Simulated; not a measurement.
Course of a relaxation: TiGe₂

Recipe of this trial structure of TiGe₂: random cell by space group and Wyckoff sites (R-3m, No. 166). Lengths were set from tabulated atomic sizes, so they are only a guess.

```
CELL_PARAMETERS angstrom
1.96505 1.13452 4.47375
-1.96505 1.13452 4.47375
0.00000 -2.26905 4.47375
ATOMIC_POSITIONS crystal
Ti 0.00000 0.00000 0.00000
Ge 0.33971 0.33971 0.33971
Ge 0.66029 0.66029 0.66029
```

Method: DFT PBE, scalar-relativistic, plane waves, PAW. Cutoff 420 eV, Gaussian smearing, Γ-centred meshes. Cell and atoms relax first on a coarse mesh and then on a finer one. In between, the cell is made exact in the group found at 0.06 Å. In metals the finer mesh still leaves noise of several meV/atom or more. The steps can't lower the symmetry of their start. Collinear spin is switched on along the way, since trial moments persisted in a coarse test.

Steps on the 6×6×6 mesh (3 atoms, 22 steps). The free energy counts from the last step; some steps are skipped; the plane-wave basis is renewed at times, which shifts energy and pressure.

```tsv
step	ΔF (meV/atom)	V (Å³/atom)	P (GPa)	largest force component (eV/Å)
1	2139.9	19.95	52.69	0.826
3	886.2	23.78	14.36	0.089
4	676.6	24.46	3.62	0.141
6	521.5	23.12	-2.26	0.398
7	428.1	22.06	-3.66	0.575
9	212.9	19.73	-4.36	0.786
11	120.3	18.49	-0.85	0.452
12	95.1	17.97	4.42	0.417
14	13.2	19.06	1.57	0.134
16	2.0	19.54	0.62	0.015
17	1.0	19.63	0.29	0.007
19	0.2	19.68	0.03	0.019
20	1.4	19.70	-0.27	0.051
22	0.0	19.68	0.00	0.004
```

The relaxed structure, after a last relaxation on the converged mesh:

```
Ti Ge
1.0
     2.19954    1.26991    3.53007
    -2.19954    1.26991    3.53007
     0.00000   -2.53981    3.53007
Ti Ge
1 2
Direct
  0.00000 0.00000 0.00000
  0.25255 0.25255 0.25255
  0.74745 0.74745 0.74745
```

The symmetry stays R-3m (No. 166). The volume per atom shrinks by 1.1 %, from 19.9 to 19.7 Å³. The shortest distance goes from 2.27 Å (Ti–Ge) to 2.67 Å (Ti–Ge). The ratio c/a of the conventional cell changes by a factor of 0.70. The energy falls by about 2.1 eV/atom (the start's value is from the coarse mesh). Around Ti lie 8 Ge at 2.67–2.68 Å; around Ge lie 4 Ti at 2.67–2.68 Å and 6 Ge at 3.06–3.12 Å.

```yaml
Volume_per_atom: 19.72 Å³
Density: 5.42 g/cm³
Energy_over_the_elements: +0.07 eV/atom
Gap_on_the_12×12×12_mesh_of_the_3-atom_cell: 0 eV (a metal)
Net_moment_per_atom: 0.16 μB
Moment_by_site: Ti 0.4 μB
```

Formation energies are uncorrected and refer to the elements' standard structures at the same level.

The last run used collinear spin and Gaussian smearing of 0.10 eV. The magnetic state reached may not be the lowest. Symmetry constrained the relaxation, so the result can be a saddle point. In all, the 4 runs took 6.7 min on 1 thread of Arm Neoverse V1 (shared host). Another cell of TiGe2 relaxed alike but without spin, in P4/mmm, lies 0.38 eV/atom lower, so this cell isn't the stable form at this level.
